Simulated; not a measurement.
Runs of the program on BaCu. The structure is cubic, space group Fm-3m (No. 225). Conventional cell: a = 5.975 Å, b = 5.975 Å, c = 5.975 Å, α = 90.00°, β = 90.00°, γ = 90.00°. Around Ba (site symmetry m-3m) lie 6 Cu at 2.99 Å. Cu (site symmetry m-3m) is surrounded by 6 Ba at 2.99 Å. The cell was built by a generator and needn't be a form met in nature.

```csv
task,level,cell,cutoff (eV),points for each segment of the path,gap on the mesh (eV),pressure (GPa),relaxed volume (Å³/atom)
relaxation of cell and atoms,r2SCAN+D3(BJ),relaxed,500,-,none,0.0,(a)
band structure,r2SCAN,as given,500,14,none,(b),-
relaxation of cell and atoms,r2SCAN,relaxed,500,-,none,0.0,35.65
band structure,BLYP,as given,420,14,none,14.0,-
relaxation of cell and atoms,r2SCAN+D4,relaxed,500,-,none,0.0,35.16
```

Alike in all rows: potentials or basis built-in PAW; no spin polarisation; k mesh 8 × 8 × 8; smearing fermi-dirac 0.05 eV.

Estimate the missing entries.

(a) 34.65; (b) 10.6.

Caveats: the PAW data sets come from PBE, with cores solved anew for the run's functional, which leaves a small shift of forces and pressure; the volume moved by over 15 % (some runs); the plane-wave basis is chosen anew once the cell has moved, so the energies of steps on either side of that aren't comparable (some runs); pairwise dispersion overbinds metals, which lowers pressure and volume (some runs); the potentials were made for another functional, which shifts forces and pressure (some runs).

A k mesh can miss the band edges, and the runs leave out spin-orbit coupling on Ba.

A gap of «none» marks a metal or a gap under the smearing width.

Not every run made on this cell is shown here.

Wall time of the runs with 2 atoms in the input: BLYP band structure, 3.8 s; r2SCAN band structure, 6.5 s; r2SCAN cell relaxation, 22 s; r2SCAN+D4 cell relaxation, 22 s; r2SCAN+D3(BJ) cell relaxation, 23 s. They ran on 2 threads of Arm Neoverse V1 or Arm Neoverse V2. Launch command: `dft run input.yaml --threads 2 --pin off --max-ram 5632MiB --backend cpu --events-out ev --progress --plain --runs-dir out`. This isn't a like-for-like benchmark. The hosts were shared, and the program was a development build.
